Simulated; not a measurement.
Method: LDA, with U_eff = 2.72 eV on Ir d (all-electron-ortho-atomic projectors), spin-orbit coupling; PAW, plane waves to 420 eV, 4×4×6 Γ-centred mesh, fermi-dirac occupations (width 0.1 eV), atoms fixed.

Computed maps in the lattice plane spanned by a (left to right, 4.58 Å, 14 points from zero) and b (bottom to top, 4.58 Å, 14 points from zero), 90° apart, at height 0.000 along c. The fields are smooth PAW ones with compensation charges, not the true ones near nuclei.

Valence density. Digits on a logarithmic scale: 0 up to 0.03 e/Å³, each further digit a factor of 1.6, 9 from 1.3 e/Å³ up:
```
99975212356799
99864224678889
87643235899987
55432246999986
32222346999975
21234456799863
12456665666542
23689976544321
35799996432222
56899996422345
87899985323467
99888764224689
99976532125799
99985321235899
```

ELF less spin currents. Ten even steps from '0' (0.01) to '9' (0.83):
```
78852000233247
88631003899514
45310006999952
22100016963993
10000004876993
00001001589982
00366410146630
02899851001000
13996784000000
23993696100012
42599996000135
84159983001368
77423320002588
37842100012487
```

Q: The cell is IrO2. Which atoms lie within 0.2 Å of this plane, and where (fractions of a and b)?

A: Ir at (0.00, 0.00), O at (0.30, 0.30), O at (0.70, 0.70). The whole cell:
```yaml
crystal:
  lattice:
    - [4.57647, 0.00000, 0.00000]
    - [0.00000, 4.57647, 0.00000]
    - [0.00000, 0.00000, 3.00835]
  atoms:
    - { symbol: Ir, position: [0.00000, 0.00000, 0.00000] }
    - { symbol: Ir, position: [0.50000, 0.50000, 0.50000] }
    - { symbol: O, position: [0.30400, 0.30400, 0.00000] }
    - { symbol: O, position: [0.69600, 0.69600, 0.00000] }
    - { symbol: O, position: [0.80400, 0.19600, 0.50000] }
    - { symbol: O, position: [0.19600, 0.80400, 0.50000] }
```

The state carries no moments; the state need not be the lowest.

Origin: a known structure type with other elements, at an estimated volume, so it need not be a known compound. Caveats: started without moments under time reversal, so no moment could form; the k mesh is coarse if the cell is a metal.

Timing: the run behind this (6 atoms in its input) took 33 s on 2 threads of AMD EPYC 9R45 (Zen 5), with a peak memory of 1 GiB. Launch command: `dft run input.yaml --threads 2 --pin off --max-ram 5120MiB --backend cpu --events-out ev --progress --plain --runs-dir out`. The host was shared with other jobs. The program was a development build.
